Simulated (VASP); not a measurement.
# BeSe (P6_3/mmc) in VASP: further runs, part 2 of 2

VASP 6.6.1. The steps go on from the part before.

**3. Single point, PBE (hydrostatic strain -4.1%)**

The input, INCAR:

```
  PREC = Accurate
  ENCUT = 520
  EDIFF = 1E-7
  ISMEAR = -1
  SIGMA = 0.02
  LREAL = F
  LASPH = T
  NELM = 100
  ALGO = Normal
  ISIF = 2
  LWAVE = F
  LCHARG = F
  GGA = PE
  NBANDS = 16
```

The input, KPOINTS:

```
Automatic mesh
0
Gamma
  12 12 4
```

The input, POSCAR:

```
BeSe
1.0
    3.5159180924      0.0000000000      0.0000000000
   -1.7579590462      3.0448743856      0.0000000000
    0.0000000000      0.0000000000      7.1015861511
Be Se
2 2
Direct
    0.3333333333      0.6666666667      0.2500000000
    0.6666666667      0.3333333333      0.7500000000
    0.6666666667      0.3333333333      0.2500000000
    0.3333333333      0.6666666667      0.7500000000
```

Potentials or basis: VASP PAW PBE potentials, release 64 (Be, Se).

Launch:

```console
> cat potpaw_PBE.64/Be/POTCAR potpaw_PBE.64/Se/POTCAR > POTCAR
> mpirun -np 1 vasp_std > vasp.out
```

OUTCAR:

```text
PREC = Accurate
   ENCUT = 520
   EDIFF = 1E-7
   ISMEAR = -1
   LREAL = F
   LASPH = T
   NELM = 100
   ISIF = 2
   GGA = PE

 ion  position               nearest neighbor table
   1  0.333  0.667  0.250-   3 2.03   3 2.03   3 2.03
   2  0.667  0.333  0.750-   4 2.03   4 2.03   4 2.03
   3  0.667  0.333  0.250-   1 2.03   1 2.03   1 2.03
   4  0.333  0.667  0.750-   2 2.03   2 2.03   2 2.03

  LATTYP: Found a hexagonal cell.
 ALAT       =     3.5159180924
 C/A-ratio  =     2.0198383365

  Lattice vectors:

 A1 = (   3.5159180924,   0.0000000000,   0.0000000000)
 A2 = (  -1.7579590462,   3.0448743856,   0.0000000000)
 A3 = (   0.0000000000,   0.0000000000,   7.1015861511)

Analysis of symmetry for initial positions (statically):
=====================================================================
 Subroutine PRICEL returns:
 Original cell was already a primitive cell.

 Routine SETGRP: Setting up the symmetry group for a
 hexagonal supercell.

 Subroutine GETGRP returns: Found 24 space group operations
 (whereof 12 operations were pure point group operations)
 out of a pool of 24 trial point group operations.

The static configuration has the point symmetry D_3d.
 The point group associated with its full space group is D_6h.

Analysis of symmetry for dynamics (positions and initial velocities):
=====================================================================
 Subroutine PRICEL returns:
 Original cell was already a primitive cell.

 Routine SETGRP: Setting up the symmetry group for a
 hexagonal supercell.

 Subroutine GETGRP returns: Found 24 space group operations
 (whereof 12 operations were pure point group operations)
 out of a pool of 24 trial point group operations.

The dynamic configuration has the point symmetry D_3d.
 The point group associated with its full space group is D_6h.

 Subroutine INISYM returns: Found 24 space group operations
 (whereof 12 operations are pure point group operations),
 and found     1 'primitive' translations

----------------------------------------------------------------------------------------

                                     Primitive cell

  volume of cell :      76.0262

  direct lattice vectors                    reciprocal lattice vectors
     3.515918092  0.000000000  0.000000000     0.284420733  0.164210387  0.000000000
    -1.757959046  3.044874386  0.000000000     0.000000000  0.328420773  0.000000000
     0.000000000  0.000000000  7.101586151     0.000000000  0.000000000  0.140813612

  length of vectors
     3.515918092  3.515918092  7.101586151     0.328420773  0.328420773  0.140813612

  position of ions in fractional coordinates (direct lattice)
     0.333333333  0.666666667  0.250000000
     0.666666667  0.333333333  0.750000000
     0.666666667  0.333333333  0.250000000
     0.333333333  0.666666667  0.750000000

  ion indices of the primitive-cell ions
   primitive index   ion index
                 1           1
                 2           2
                 3           3
                 4           4

----------------------------------------------------------------------------------------

 KPOINTS: Automatic mesh

Automatic generation of k-mesh.
 Grid dimensions read from file:
 generate k-points for:   12   12    4

 Generating k-lattice:

  Cartesian coordinates                     Fractional coordinates (reciprocal lattice)
     0.023701728  0.013684199  0.000000000     0.083333333  0.000000000  0.000000000
     0.000000000  0.027368398  0.000000000     0.000000000  0.083333333  0.000000000
     0.000000000  0.000000000  0.035203403     0.000000000  0.000000000  0.250000000

  Length of vectors
     0.027368398  0.027368398  0.035203403

  Shift w.r.t. Gamma in fractional coordinates (k-lattice)
     0.000000000  0.000000000  0.000000000

 Subroutine IBZKPT returns following result:
 ===========================================

 Found     57 irreducible k-points:

 Following reciprocal coordinates:
            Coordinates               Weight
  0.000000  0.000000  0.000000      1.000000
  0.083333  0.000000  0.000000      6.000000
  0.166667  0.000000  0.000000      6.000000
  0.250000  0.000000  0.000000      6.000000
  0.333333 -0.000000  0.000000      6.000000
  0.416667  0.000000  0.000000      6.000000
[... 16 lines left out ...]
  0.250000  0.000000  0.250000     12.000000
  0.333333 -0.000000  0.250000     12.000000
 [... further k-points ...]
   k-points           NKPTS =     57   k-points in BZ     NKDIM =     57   number of bands    NBANDS=     16
   number of dos      NEDOS =    301   number of ions     NIONS =      4
   total plane-waves  NPLWV =  42336
   dimension x,y,z NGX =    28 NGY =   28 NGZ =   54
   dimension x,y,z NGXF=    56 NGYF=   56 NGZF=  108
   ions per type =               2   2
   NGX,Y,Z   is equivalent  to a cutoff of  13.24, 13.24, 12.64 a.u.
   NGXF,Y,Z  is equivalent  to a cutoff of  26.48, 26.48, 25.28 a.u.
 SYSTEM =  unknown system
   PREC   = accura    normal or accurate (medium, high low for compatibility)
   ISTART =      0    job   : 0-new  1-cont  2-samecut
   ICHARG =      2    charge: 1-file 2-atom 10-const
   ISPIN  =      1    spin polarized calculation?
   LNONCOLLINEAR =      F non collinear calculations
   LSORBIT =      F    spin-orbit coupling
   LASPH  =      T    aspherical Exc in radial PAW
   ENCUT  =  520.0 eV  38.22 Ry    6.18 a.u.   6.54  6.54 13.20*2*pi/ulx,y,z
   NELM   =    100;   NELMIN=  2; NELMDL= -5     # of ELM steps
   EDIFF  = 0.1E-06   stopping-criterion for ELM
   LREAL  =      F    real-space projection
   EDIFFG = 0.1E-05   stopping-criterion for IOM
   NSW    =      0    number of steps for IOM
   IBRION =     -1    ionic relax: 0-MD 1-quasi-New 2-CG
   NFREE  =      0    steps in history (QN), initial steepest desc. (CG)
   ISIF   =      2    stress and relaxation
   ISYM   =      2    0-nonsym 1-usesym 2-fastsym
   POTIM  = 0.5000    time-step for ionic-motion
   TEBEG  =    0.0;   TEEND  =   0.0 temperature during run
   PSTRESS=    0.0 pullay stress
   NELECT =      16.0000    total number of electrons
   NUPDOWN=      -1.0000    fix difference up-down
   EMIN   =  10.00;   EMAX   =-10.00  energy-range for DOS
   EFERMI =   0.00;   METHOD = LEGACY
   ISMEAR =    -1;   SIGMA  =   0.02  broadening in eV -4-tet -1-fermi 0-gaus
   EFERMI_NEDOS =   21; number of points for ismear=-14 and -15
   IALGO  =     38    algorithm
   IMIX   =      4    mixing-type and parameters
     AMIX     =   0.40;   BMIX     =  1.00
     AMIX_MAG =   1.60;   BMIX_MAG =  1.00
  volume/ion in A,a.u.               =      19.01       128.26
  Fermi-wavevector in a.u.,A,eV,Ry     =   0.973779  1.840175 12.901659  0.948245
  Thomas-Fermi vector in A             =   2.104186
   LORBIT       =      0    0 simple, 1 ext, 2 COOP (PROOUT), +10 PAW based schemes
   GGA     = PE    functional components
   LHFCALC =     F    Hartree Fock is set to
   AEXX    =    0.0000 exact exchange contribution
   IVDW    =     0    specifies the selected vdW correction
   LEPSILON=     F    determine dielectric tensor
   LRPA    =     F    only Hartree local field effects (RPA)
 non-spin polarized calculation
  energy-cutoff  :      520.00
  volume of cell :       76.03
 maximum number of plane-waves:      2079
 NGX is ok and might be reduce to    28
   NGX = 13   NGY = 13   NGZ = 27

 number of electron      15.9999998 magnetization

 Free energy of the ion-electron system (eV)
  ---------------------------------------------------
  ext. energy  EPLUGINS =         0.00000000
  ---------------------------------------------------
  free energy    TOTEN  =       -16.52330190 eV

  energy without entropy =      -16.52330190  energy(sigma->0) =      -16.52330190

 E-fermi :   2.4174     XC(G=0):  -8.7854

 val. band max:        1.9594401033   @ k =   0.2500   0.1667   0.0000
 cond. band min:       5.2373147192   @ k =   0.5000   0.0000   0.2500
 fundamental gap:      3.2778746159
 Fermi energy:         2.4174347576

 k-point     1 :       0.0000    0.0000    0.0000
  band No.  band energies     occupation
      1     -11.3242      2.00000
      2     -10.8734      2.00000
      3      -2.0368      2.00000
      4       1.1366      2.00000
      5       1.1858      2.00000
      6       1.1858      2.00000
[... 8 lines left out ...]
     15       9.7560      0.00000
     16      10.5282      0.00000
[... 420 lines left out ...]
  band No.  band energies     occupation
      1     -10.4561      2.00000
      2     -10.2401      2.00000
      3      -2.3824      2.00000
      4      -2.1979      2.00000
      5      -0.2636      2.00000
      6      -0.1365      2.00000
[... 8 lines left out ...]
     15      12.4531      0.00000
     16      12.6811      0.00000

 [... further k-points ...]
[... 5 lines left out ...]
  --------------------------------------------------------------------------------------
  -------------------------------------------------------------------------------------
  Total        7.0197852      7.0197852      0.8286298      0.0000000      0.0000000      0.0000000
  in kB      147.9349941    147.9349941     17.4625486      0.0000000      0.0000000      0.0000000
  external PRESSURE =     104.4441789 kB  Pullay stress =       0.0000000 kB

 VOLUME and BASIS-vectors are now :
 -----------------------------------------------------------------------------
  energy-cutoff  :      520.00
  volume of cell :       76.03
      direct lattice vectors                 reciprocal lattice vectors
     3.515918092  0.000000000  0.000000000     0.284420733  0.164210387  0.000000000
    -1.757959046  3.044874386  0.000000000     0.000000000  0.328420773  0.000000000
     0.000000000  0.000000000  7.101586151     0.000000000  0.000000000  0.140813612

 POSITION                                       TOTAL-FORCE (eV/Angst)
 -----------------------------------------------------------------------------------
     -0.00000      2.02992      1.77540        -0.000000     -0.000000      0.000000
      1.75796      1.01496      5.32619         0.000000     -0.000000      0.000000
      1.75796      1.01496      1.77540        -0.000000      0.000000      0.000000
     -0.00000      2.02992      5.32619         0.000000      0.000000      0.000000
 -----------------------------------------------------------------------------------
    total drift:                                0.000000     -0.000000      0.000000

  FREE ENERGIE OF THE ION-ELECTRON SYSTEM (eV)
  ---------------------------------------------------
  free  energy   TOTEN  =       -16.5233018956 eV

  energy  without entropy=      -16.5233018956  energy(sigma->0) =      -16.52330190
```

It took 29 s on 1 thread of Intel Xeon 6975P-C (Granite Rapids), shared host; peak memory 0.22 GiB.

Results:

```yaml
Free_energy: -16.5233 eV
Pressure: 10.4 GPa
Band_gap_on_the_k_mesh: 3.28 eV, indirect (least direct gap 3.55 eV)
```

Caveat: this functional lacks dispersion, which binds the layers, so the pressure and a relaxed spacing across them are unreliable. A k mesh can miss the band edges.
